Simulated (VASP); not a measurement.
The system is TiS.

```xyz
2
Lattice="0.0000 2.9610 2.9610 2.9610 0.0000 2.9610 2.9610 2.9610 0.0000" Properties=species:S:1:pos:R:3 pbc="T T T"
Ti    0.0000    0.0000    0.0000
S     1.4805    1.4805    1.4805
```

The cell comes from a database or a generator and needn't be the stable form of this composition.

Base run:

```yaml
Program: VASP 6.6.1
Functional: PBE
Potentials_or_basis: VASP PAW PBE potentials, release 64 (Ti_sv, S)
Cutoff: 520 eV
k_mesh: 6 × 6 × 6
Occupations: gaussian, width 0.05 eV
Spin: collinear spin, ferromagnetic start
Starting_moments: "[1.0, 0.0] μB"
Fixed_moment: 2 μB
Hubbard_terms: Ti d U = 2 eV
```

Its results: pressure -3.7 GPa; site moments Ti +1.64; S -0.06 μB.

Problem. The run is repeated on the same cell with these changes: hubbard terms from Ti d U = 2 eV to Ti d U = 6 eV; further incar settings from ALGO = Normal; EDIFF = 1e-06 to ALGO = Normal; EDIFF = 1e-06; NBANDS = 20. What comes out?

Solution. Pressure 1.8 GPa; site moments Ti +1.73; S -0.03 μB.

Caveats: the total moment is fixed, so each spin has its own Fermi level.

Timing: of two timed runs behind this (PBE+U single point; inputs of 2 atoms), the shorter took 17 s of wall time and the longer 21 s, on one MPI rank of Intel Xeon Platinum 8488C (Sapphire Rapids). Launch command: `mpirun -np 1 vasp_std > vasp.out`. The hosts were shared with other jobs, which can slow a run.
